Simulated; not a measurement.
# Relaxing scandium (beta-Sn type)

The calculation used an electronic-structure code, DFT, PBE, plane waves (420 eV) with PAW, scalar-relativistic.

k-point mesh 11×11×8, Fermi-Dirac smearing 0.1 eV, no spin polarisation. Cell and atoms relax.

Starting structure:

```yaml
crystal:
  lattice:
    - [-2.8861208363, 2.8861208363, 1.5758219766]
    - [2.8861208363, -2.8861208363, 1.5758219766]
    - [2.8861208363, 2.8861208363, -1.5758219766]
  atoms:
    - { symbol: Sc, position: [0.0, 0.0, 0.0] }
    - { symbol: Sc, position: [0.75, 0.25, 0.5] }
hamiltonian:
  xc: pbe
  pseudopotentials:
    kind: paw
    paw:
      Sc: "pseudopotentials/Sc.paw"
basis:
  ecutwfc: 420
  fft_grid_basis: typed
kpoints:
  mp_grid: { grid: [11, 11, 8], shift: [0, 0, 0] }
magnetization:
  spin_polarized: false
scf:
  occupations: { method: fermi_dirac, width: 0.1 }
relax:
  max_steps: 60
  f_tol: 0.01
  cell: {}
```

Q: What cell does the relaxation end in?

A: I4_1/amd with a = 5.647 Å, c = 3.110 Å (c/a = 0.551); 24.79 Å³ per atom against 26.25 at the start (-5.6 %).

Q: How much energy does the relaxation gain?

A: 10.9 meV per atom.

The k-point mesh keeps fewer symmetry operations than the starting structure has, so the cell can leave it.

Cost: the PBE relaxation behind this (2 atoms in its input) needed 89 s (wall time) on one thread (processor not recorded). The program was a development build.
